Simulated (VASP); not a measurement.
# HfSiO₄: anharmonic free energy by thermodynamic integration

HfSiO₄, I4_1/amd (no. 141), 48 atoms in the cell. PBE, thermodynamic integration from the harmonic crystal; PAW potentials Hf, Si, O (PBE set).

Temperature (K): 1050; Time per coupling point (ps): 60; Force field (from an earlier run): trained on the fly.

## Input

INCAR.step1:
```
PREC = Normal
ENCUT = 450
ISYM = 0
ISMEAR = 0
SIGMA = 0.05
LWAVE = False
LCHARG = False
ML_LMLFF = True
ML_MODE = run
NWRITE = 0
IBRION = 0
ISIF = 2
TEBEG = 1050
POTIM = 2.0
RANDOM_SEED = 181177 0 0
MDALGO = 4
NHC_PERIOD = 40
NHC_NCHAINS = 3
SCALEE = 0.019855
NSW = 30000
ML_OUTBLOCK = 10
```

INCAR.step2, as INCAR.step1 but for:
```
- RANDOM_SEED = 181177 0 0
- SCALEE = 0.019855
+ RANDOM_SEED = 586123 0 0
+ SCALEE = 0.101667
```

INCAR.step3 to INCAR.step8 change the same tags again: RANDOM_SEED = 678843 0 0, 477169 0 0, 865034 0 0, 755120 0 0, 671 0 0, 621700 0 0; SCALEE = 0.237234, 0.408283, 0.591717, 0.762766, 0.898333, 0.980145.

KPOINTS:
```
k-points
0
Gamma
  1 1 1
```

POSCAR:
```
HfSiO4
   1.00000000000000
     6.5724999999999998    0.0000000000000000    0.0000000000000000
     0.0000000000000000    6.5724999999999998    0.0000000000000000
     0.0000000000000000    0.0000000000000000   11.9263999999999992
  Hf              Si              O
     8     8    32
Direct
     0.9174999253052044    0.8991942468079419    0.0137087240149366
     0.9174992671472688    0.8991941084262512    0.5137088024068719
     0.9174973460372201    0.3991951059526239    0.1387088575023057
     0.9174978026871249    0.3991944105271878    0.6387087887621399
     0.4174969094885685    0.3991911099418778    0.2637088069418577
     0.4174978577799495    0.3991883850087053    0.7637087886969165
     0.4174995409022448    0.8991877992059750    0.3887086713801968
     0.4175002185391818    0.8991917431106257    0.8887086674163416
     0.9174992618729000    0.8991938253227693    0.2637087262327169
     0.9174999590709907    0.8991946631940034    0.7637087068354107
     0.4174999899267947    0.8991927108285104    0.1387087272907208
     0.4174997353527060    0.8991884665656534    0.6387086535002165
     0.4174970244142975    0.3991920067814275    0.0137087428332880
     0.4174975555940328    0.3991869094437580    0.5137087345979671
     0.9174964828609716    0.3991953483266565    0.3887083884944424
     0.9174986878382397    0.3991931989988716    0.8887085594995006
     0.2284611044878463    0.3991940830736020    0.1007776721390011
     0.2284617479195206    0.3991874086776195    0.6007779553228593
     0.4175029127653518    0.7101556023554052    0.2257775486706032
     0.4175022046488558    0.7101517153634681    0.7257771421784781
     0.1065361899948680    0.8991880263406217    0.3507775633874224
     0.1065375528441847    0.8991933378527970    0.8507769163153468
     0.4174989550802319    0.0882290073925507    0.2257777693502216
     0.4175004867278304    0.0882252229563729    0.7257777539615673
     0.2284623773022833    0.8991919163807062    0.0516406268659264
     0.2284617841738298    0.8991893320164449    0.5516408718755932
     0.9174990972354121    0.0882338010030730    0.1766426255713749
     0.9175012783288753    0.0882296049363151    0.6766389850035057
     0.6065360029539510    0.8991951578758347    0.0516395546093476
     0.6065353621050871    0.8991903546724430    0.5516391575233116
     0.4174975356186139    0.2101521720582672    0.4266384382181316
     0.4174935858491339    0.2101560414052020    0.9266393569984156
     0.7284626211257661    0.8991902847048836    0.3507775821818594
     0.7284641073191427    0.8991975030225738    0.8507780401020091
     0.9174979670394758    0.2101550372416383    0.4757748165268365
     0.9175018040214122    0.2101574250487379    0.9757779412835660
     0.6065345242919902    0.3991886499771897    0.1007767904906545
     0.6065349473804956    0.3991850940983624    0.6007769170182204
     0.9174967469700341    0.5882285537761789    0.4757797256726800
     0.9174968344816998    0.5882309708409330    0.9757764490924671
     0.7284604011633504    0.3991995141912139    0.3016396330930741
     0.7284612587833669    0.3991902341281005    0.8016403126924380
     0.4174969015392136    0.5882254912862798    0.4266411256327845
     0.4174998021725120    0.5882293984556947    0.9266402885682005
     0.1065335795050278    0.3991989551333612    0.3016398541611660
     0.1065344435959497    0.3991944706187087    0.8016394936864263
     0.9174983937752001    0.7101602800004070    0.1766376796594061
     0.9174958881876288    0.7101563951668696    0.6766412186522989
```

Commands (each step's output is kept before the next begins):
```
cat potpaw_PBE.64/Hf/POTCAR potpaw_PBE.64/Si/POTCAR potpaw_PBE.64/O/POTCAR > POTCAR
cp ../ML_FF ML_FF
cp ../DYNMATFULL DYNMATFULL
cp ../POSCAR.min POSCAR
cp INCAR.step1 INCAR
mpirun -np 8 vasp_gam > vasp.out
cp ../POSCAR.min POSCAR
cp INCAR.step2 INCAR
mpirun -np 8 vasp_gam > vasp.out
cp ../POSCAR.min POSCAR
cp INCAR.step3 INCAR
mpirun -np 8 vasp_gam > vasp.out
cp ../POSCAR.min POSCAR
cp INCAR.step4 INCAR
mpirun -np 8 vasp_gam > vasp.out
cp ../POSCAR.min POSCAR
cp INCAR.step5 INCAR
mpirun -np 8 vasp_gam > vasp.out
cp ../POSCAR.min POSCAR
cp INCAR.step6 INCAR
mpirun -np 8 vasp_gam > vasp.out
cp ../POSCAR.min POSCAR
cp INCAR.step7 INCAR
mpirun -np 8 vasp_gam > vasp.out
cp ../POSCAR.min POSCAR
cp INCAR.step8 INCAR
mpirun -np 8 vasp_gam > vasp.out
```

## Result

- Anharmonic free energy (meV/atom): 1.1
- Standard error (meV/atom): 0.1
- Harmonic free energy, classical (meV/atom): -187
- Sampled time (ps): 480.0

Integrand over the coupling parameter:

| Lambda | Weight | Integrand (meV/atom) | Standard error |
|---|---|---|---|
| 0.0199 | 0.0506 | 20.15 | 0.38 |
| 0.1017 | 0.1112 | 8.17 | 0.27 |
| 0.2372 | 0.1569 | 4.03 | 0.35 |
| 0.4083 | 0.1813 | 1.99 | 0.27 |
| 0.5917 | 0.1813 | -0.98 | 0.14 |
| 0.7628 | 0.1569 | -3.44 | 0.08 |
| 0.8983 | 0.1112 | -6.24 | 0.23 |
| 0.9801 | 0.0506 | -7.20 | 0.20 |

Limits: ML_FF is the force field of an earlier training run on this subject; POSCAR.min is its relaxed minimum; DYNMATFULL holds the modes at that minimum; forces come from a force field fitted to DFT on this subject alone.

VASP 6.6.1 took 831 s on 8 cores (Intel Xeon 6975P-C (Granite Rapids)), a shared host.
